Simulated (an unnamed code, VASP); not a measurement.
# GaN (F-43m) in two plane-wave programs

One calculation is typed for both programs; each brings its own data sets. How far apart do they land? The cell is taken from a series of runs on this material, whose earlier steps may have relaxed, scaled, displaced or heated it; both programs get it as it stands.

Calculated with the unnamed code; plane waves, with VASP 6.6.1 beside it; r2SCAN.

## 1. Set-up

It takes space group F-43m (No. 216, cubic). The conventional cell has a = 4.498 Å, b = 4.498 Å, c = 4.498 Å, α = 90.00°, β = 90.00°, γ = 90.00°. Ga has 4 N at 1.95 Å nearest. Nearest to N lie 4 Ga at 1.95 Å. Farther neighbours and most contacts between anions are not listed.

As a file:

```cif
data_structure
_symmetry_space_group_name_H-M 'F-43m'
_symmetry_Int_Tables_number 216
_cell_length_a 4.4982
_cell_length_b 4.4982
_cell_length_c 4.4982
_cell_angle_alpha 90.000
_cell_angle_beta 90.000
_cell_angle_gamma 90.000
_cell_volume 91.02
loop_
_atom_site_label
_atom_site_type_symbol
_atom_site_symmetry_multiplicity
_atom_site_Wyckoff_symbol
_atom_site_fract_x
_atom_site_fract_y
_atom_site_fract_z
_atom_site_occupancy
Ga1 Ga 4 a 0.00000 0.00000 0.00000 1
N1 N 4 c 0.25000 0.75000 0.75000 1
```

## 2. VASP: single point, r2SCAN, pair 1

A single point takes one fixed geometry, so differences don't come from the geometry; what else differs is listed under the comparison.

Lines of VASP's logs that name or quote its potential files are left out.

File INCAR:

```
SYSTEM = GaN
PREC = Accurate
ENCUT = 580
EDIFF = 1E-06
NELM = 120
ISMEAR = -1
SIGMA = 0.01
LREAL = .FALSE.
ALGO = Normal
METAGGA = R2SCAN
LASPH = .TRUE.
NBANDS = 133
LORBIT = 11
LWAVE = .FALSE.
LCHARG = .FALSE.
ISIF = 2
ISYM = 2
GGA_COMPAT = .FALSE.
EFERMI = MIDGAP
LMIXTAU = .TRUE.
```

File POSCAR:

```
GaN
1.0
    0.0000000000      4.4981938865      4.4981938865
    4.4981938865      0.0000000000      4.4981938865
    6.7472908298      6.7472908298      0.0000000000
Ga N
12 12
Direct
    1.0000000000      0.0000000000      0.0000000000
    1.0000000000      0.0000000000      0.3333333333
    1.0000000000      0.0000000000      0.6666666667
    1.0000000000      0.5000000000      0.0000000000
    1.0000000000      0.5000000000      0.3333333333
    1.0000000000      0.5000000000      0.6666666667
    0.5000000000      0.0000000000      0.0000000000
    0.5000000000      0.0000000000      0.3333333333
    0.5000000000      0.0000000000      0.6666666667
    0.5000000000      0.5000000000      0.0000000000
    0.5000000000      0.5000000000      0.3333333333
    0.5000000000      0.5000000000      0.6666666667
    0.1250000000      0.1250000000      0.0833333333
    0.1250000000      0.1250000000      0.4166666667
    0.1250000000      0.1250000000      0.7500000000
    0.1250000000      0.6250000000      0.0833333333
    0.1250000000      0.6250000000      0.4166666667
    0.1250000000      0.6250000000      0.7500000000
    0.6250000000      0.1250000000      0.0833333333
    0.6250000000      0.1250000000      0.4166666667
    0.6250000000      0.1250000000      0.7500000000
    0.6250000000      0.6250000000      0.0833333333
    0.6250000000      0.6250000000      0.4166666667
    0.6250000000      0.6250000000      0.7500000000
```

File KPOINTS:

```
Points of the shifted mesh
1
Reciprocal
 0.2500000000  0.2500000000  0.2500000000 1
```

Potentials, in the order of the species: Ga_d and N (PBE family, release 64).

On the command line:

```
mpirun -np 4 vasp_std
```

Numbers of over 12 decimals in the logs are rounded to 6 here.

What it wrote:

```text
[banner, memory and clock lines left out]
running    4 mpi-ranks, on    1 nodes
 distrk:  each k-point on    4 cores,    1 groups
 distr:  one band on    1 cores,    4 groups

 POSCAR found type information on POSCAR GaN
 POSCAR found :  2 types and      24 ions
|                                                                             |
|               ----> ADVICE to this user running VASP <----                  |
|                                                                             |
|     You have a (more or less) 'large supercell' and for larger cells it     |
|     might be more efficient to use real-space projection operators.         |
|     Therefore, try LREAL= Auto in the INCAR file.                           |
|     Mind: For very accurate calculation, you might also keep the            |
|     reciprocal projection scheme (i.e. LREAL=.FALSE.).                      |
|                                                                             |

|                                                                             |
|               ----> ADVICE to this user running VASP <----                  |
|                                                                             |
|     You enforced a specific xc type in the INCAR file but a different       |
|     [... a line on the potential file left out ...]
|     I HOPE YOU KNOW WHAT YOU ARE DOING!                                     |
|                                                                             |

 LDA part: xc-table for (None), standard interpolation
|                                                                             |
|           W    W    AA    RRRRR   N    N  II  N    N   GGGG   !!!           |
|           W    W   A  A   R    R  NN   N  II  NN   N  G    G  !!!           |
|           W    W  A    A  R    R  N N  N  II  N N  N  G       !!!           |
|           W WW W  AAAAAA  RRRRR   N  N N  II  N  N N  G  GGG   !            |
|           WW  WW  A    A  R   R   N   NN  II  N   NN  G    G                |
|           W    W  A    A  R    R  N    N  II  N    N   GGGG   !!!           |
|                                                                             |
|     The number of bands has been changed from the values supplied in        |
|     The orbitals not found in the WAVECAR file will be initialized with     |
|     random numbers, which is usually adequate. For correlated               |
|     calculations, however, you should redo the groundstate calculation.     |
|     I found NBANDS = 133. Now, NBANDS = 136.                                |
|                                                                             |

 POSCAR, INCAR and KPOINTS ok, starting setup
 FFT: planning ... GRIDC
 FFT: planning ... GRID_SOFT
 FFT: planning ... GRID
 WAVECAR not read
 entering main loop
       N       E                     dE             d eps       ncg     rms          rms(c)
DAV:   1     0.345169048503E+04    0.34517E+04   -0.89081E+04   280   0.325E+03
DAV:   2     0.630206840575E+03   -0.28215E+04   -0.26416E+04   272   0.875E+02
DAV:   3    -0.202609021586E+03   -0.83282E+03   -0.77801E+03   320   0.309E+02
DAV:   4    -0.309208134598E+03   -0.10660E+03   -0.10371E+03   304   0.111E+02
DAV:   5    -0.319827066380E+03   -0.10619E+02   -0.10496E+02   408   0.355E+01    0.254E+01
DAV:   6    -0.274719292899E+03    0.45108E+02   -0.64026E+01   424   0.552E+01    0.809E+00
DAV:   7    -0.258376340871E+03    0.16343E+02   -0.15653E+01   328   0.126E+01    0.576E+00
DAV:   8    -0.271988880873E+03   -0.13613E+02   -0.10087E+01   368   0.255E+01    0.362E+00
DAV:   9    -0.264607036952E+03    0.73818E+01   -0.31306E+00   344   0.968E+00    0.170E+00
DAV:  10    -0.259664227905E+03    0.49428E+01   -0.12633E+00   344   0.710E+00    0.526E-01
DAV:  11    -0.259624149635E+03    0.40078E-01   -0.64959E-01   376   0.398E+00    0.659E-01
DAV:  12    -0.259905717691E+03   -0.28157E+00   -0.24167E-01   296   0.218E+00    0.263E-01
DAV:  13    -0.259902191433E+03    0.35263E-02   -0.43840E-02   312   0.186E+00    0.179E-01
DAV:  14    -0.259970956245E+03   -0.68765E-01   -0.33868E-02   304   0.130E+00    0.172E-01
[...]
DAV:  19    -0.259975266885E+03   -0.28054E-03   -0.32129E-04   296   0.112E-01    0.249E-02
DAV:  20    -0.259975305594E+03   -0.38709E-04   -0.56778E-05   328   0.328E-02    0.207E-02
DAV:  21    -0.259975286266E+03    0.19328E-04   -0.28463E-06   232   0.221E-02    0.137E-02
DAV:  22    -0.259975287828E+03   -0.15623E-05   -0.15150E-05   312   0.270E-02    0.214E-03
DAV:  23    -0.259975291479E+03   -0.36504E-05   -0.43812E-06   264   0.138E-02    0.110E-03
DAV:  24    -0.259975293666E+03   -0.21876E-05   -0.49468E-07   176   0.354E-03    0.729E-04
DAV:  25    -0.259975295362E+03   -0.16960E-05   -0.28187E-07   160   0.549E-03    0.533E-04
DAV:  26    -0.259975295576E+03   -0.21317E-06   -0.15399E-07   160   0.185E-03
   1 F= -.25997530E+03 E0= -.25997530E+03  d E =0.000000E+00
```

Parts of OUTCAR (step 2):

```text
ion  position               nearest neighbor table
   1  0.000  0.000  0.000-  13 1.95  16 1.95  19 1.95  15 1.95
   2  0.000  0.000  0.333-  17 1.95  20 1.95  13 1.95  14 1.95
   3  0.000  0.000  0.667-  15 1.95  18 1.95  21 1.95  14 1.95
   4  0.000  0.500  0.000-  16 1.95  13 1.95  22 1.95  18 1.95
   5  0.000  0.500  0.333-  14 1.95  23 1.95  16 1.95  17 1.95
   6  0.000  0.500  0.667-  18 1.95  15 1.95  24 1.95  17 1.95
   7  0.500  0.000  0.000-  19 1.95  13 1.95  22 1.95  21 1.95
   8  0.500  0.000  0.333-  14 1.95  23 1.95  19 1.95  20 1.95
   9  0.500  0.000  0.667-  21 1.95  15 1.95  24 1.95  20 1.95
  10  0.500  0.500  0.000-  22 1.95  19 1.95  16 1.95  24 1.95
  11  0.500  0.500  0.333-  17 1.95  20 1.95  22 1.95  23 1.95
  12  0.500  0.500  0.667-  24 1.95  21 1.95  18 1.95  23 1.95
  13  0.125  0.125  0.083-   1 1.95   4 1.95   7 1.95   2 1.95
  14  0.125  0.125  0.417-   5 1.95   8 1.95   3 1.95   2 1.95
  15  0.125  0.125  0.750-   3 1.95   6 1.95   9 1.95   1 1.95
  16  0.125  0.625  0.083-   4 1.95   1 1.95  10 1.95   5 1.95
  17  0.125  0.625  0.417-   2 1.95  11 1.95   6 1.95   5 1.95
  18  0.125  0.625  0.750-   6 1.95   3 1.95  12 1.95   4 1.95
  19  0.625  0.125  0.083-   7 1.95   1 1.95  10 1.95   8 1.95
  20  0.625  0.125  0.417-   2 1.95  11 1.95   9 1.95   8 1.95
  21  0.625  0.125  0.750-   9 1.95   3 1.95  12 1.95   7 1.95
  22  0.625  0.625  0.083-  10 1.95   7 1.95   4 1.95  11 1.95
  23  0.625  0.625  0.417-   5 1.95   8 1.95  12 1.95  11 1.95
  24  0.625  0.625  0.750-  12 1.95   9 1.95   6 1.95  10 1.95

  LATTYP: Found a face centered orthorhombic cell.
 ALAT       =     6.3614068005
 B/A-ratio  =     1.7320508076
 C/A-ratio  =     2.4494897428

 Subroutine GETGRP returns: Found  2 space group operations
 (whereof  2 operations were pure point group operations)

The static configuration has the point symmetry C_1h.

   k-points           NKPTS =      1   k-points in BZ     NKDIM =      1   number of bands    NBANDS=    136

   dimension x,y,z NGX =    50 NGY =   50 NGZ =   80
   dimension x,y,z NGXF=   100 NGYF=  100 NGZF=  160

   ENCUT  =  580.0 eV  42.63 Ry    6.53 a.u.  12.49 12.49 18.74*2*pi/ulx,y,z

   NELECT =     216.0000    total number of electrons

 k-points in reciprocal lattice and weights: Points of the shifted mesh
   0.25000000  0.25000000  0.25000000       1.000

 average (electrostatic) potential at core
       1 -68.2618       2 -68.2619       3 -68.2619       4 -68.2618       5 -68.2619
       6 -68.2619       7 -68.2618       8 -68.2619       9 -68.2619      10 -68.2618
      11 -68.2619      12 -68.2619      13 -64.7976      14 -64.7976      15 -64.7976
      16 -64.7976      17 -64.7976      18 -64.7976      19 -64.7976      20 -64.7976
      21 -64.7976      22 -64.7976      23 -64.7976      24 -64.7976

 E-fermi :   6.6872

 k-point     1 :       0.2500    0.2500    0.2500
  band No.  band energies     occupation
    ...
    104       3.9254      2.00000
    105       3.9254      2.00000
    106       4.3895      2.00000
    107       4.8933      2.00000
    108       4.9979      2.00000
    109       8.3765      0.00000
    110       9.4277      0.00000
    111      10.6159      0.00000
    112      10.6159      0.00000
    113      10.7950      0.00000
    ...

  Total        4.9634240      4.9634240     -1.0970594     -8.0828927      0.8256946      0.8256472
  in kB       29.1243465     29.1243465     -6.4373178    -47.4287442      4.8450054      4.8447275
  external PRESSURE =      17.2704584 kB  Pullay stress =       0.0000000 kB

  energy-cutoff  :      580.00
  volume of cell :      273.05
      direct lattice vectors                 reciprocal lattice vectors
     0.000000000  4.498193887  4.498193887    -0.111155724  0.111155724  0.111155724
     4.498193887  0.000000000  4.498193887     0.111155724 -0.111155724  0.111155724
     6.747290830  6.747290830  0.000000000     0.074103816  0.074103816 -0.074103816

 POSITION                                       TOTAL-FORCE (eV/Angst)
 -----------------------------------------------------------------------------------
      0.00000      0.00000      0.00000        -0.049408     -0.049408      0.131137
      2.24910      2.24910      0.00000        -0.049408     -0.049408      0.131137
      4.49819      4.49819      0.00000        -0.049408     -0.049408      0.131137
      2.24910      0.00000      2.24910        -0.049408     -0.049408      0.131137
      4.49819      2.24910      2.24910        -0.049408     -0.049408      0.131137
      6.74729      4.49819      2.24910        -0.049408     -0.049408      0.131137
      0.00000      2.24910      2.24910        -0.049408     -0.049408      0.131137
      2.24910      4.49819      2.24910        -0.049408     -0.049408      0.131137
      4.49819      6.74729      2.24910        -0.049408     -0.049408      0.131137
      2.24910      2.24910      4.49819        -0.049408     -0.049408      0.131137
      4.49819      4.49819      4.49819        -0.049408     -0.049408      0.131137
      6.74729      6.74729      4.49819        -0.049408     -0.049408      0.131137
      1.12455      1.12455      1.12455         0.049408      0.049408     -0.131137
      3.37365      3.37365      1.12455         0.049408      0.049408     -0.131137
      5.62274      5.62274      1.12455         0.049408      0.049408     -0.131137
      3.37365      1.12455      3.37365         0.049408      0.049408     -0.131137
      5.62274      3.37365      3.37365         0.049408      0.049408     -0.131137
      7.87184      5.62274      3.37365         0.049408      0.049408     -0.131137
      1.12455      3.37365      3.37365         0.049408      0.049408     -0.131137
      3.37365      5.62274      3.37365         0.049408      0.049408     -0.131137
      5.62274      7.87184      3.37365         0.049408      0.049408     -0.131137
      3.37365      3.37365      5.62274         0.049408      0.049408     -0.131137
      5.62274      5.62274      5.62274         0.049408      0.049408     -0.131137
      7.87184      7.87184      5.62274         0.049408      0.049408     -0.131137
 -----------------------------------------------------------------------------------
    total drift:                                0.000858      0.000858      0.112623

  FREE ENERGIE OF THE ION-ELECTRON SYSTEM (eV)
  ---------------------------------------------------
  free  energy   TOTEN  =      -259.9752955756 eV

  energy  without entropy=     -259.9752955756  energy(sigma->0) =     -259.97529558

 total charge
# of ion       s       p       d       tot
------------------------------------------
    1        0.751   0.886  10.195  11.832
    2        0.751   0.886  10.195  11.832
    3        0.751   0.886  10.195  11.832
    4        0.751   0.886  10.195  11.832
    5        0.751   0.886  10.195  11.832
    6        0.751   0.886  10.195  11.832
    7        0.751   0.886  10.195  11.832
    8        0.751   0.886  10.195  11.832
    9        0.751   0.886  10.195  11.832
   10        0.751   0.886  10.195  11.832
   11        0.751   0.886  10.195  11.832
   12        0.751   0.886  10.195  11.832
   13        1.221   2.564   0.000   3.785
   14        1.221   2.564   0.000   3.785
   15        1.221   2.564   0.000   3.785
   16        1.221   2.564   0.000   3.785
   17        1.221   2.564   0.000   3.785
   18        1.221   2.564   0.000   3.785
   19        1.221   2.564   0.000   3.785
   20        1.221   2.564   0.000   3.785
   21        1.221   2.564   0.000   3.785
   22        1.221   2.564   0.000   3.785
   23        1.221   2.564   0.000   3.785
   24        1.221   2.564   0.000   3.785
--------------------------------------------------
tot         23.657  41.396 122.341 187.394
```

The run ends at a pressure of 1.73 GPa, with forces up to 0.15 eV/Å.

[end of part 1 of 3]

[Lines on the potential files, build, host, timing and source positions are cut from VASP's logs without a mark.]

[Logs are printed without paths, hosts, clocks, repeated set-up lines and the standing remarks that a program may print on its own settings, such as how far it seeks lower states.]

[Hosts, paths, dates, database ids (printed as entryN), source tags and the programs' standing remarks are cut or masked in the printed files.]

[VASP runs that did not converge can be left out without a line of their own.]
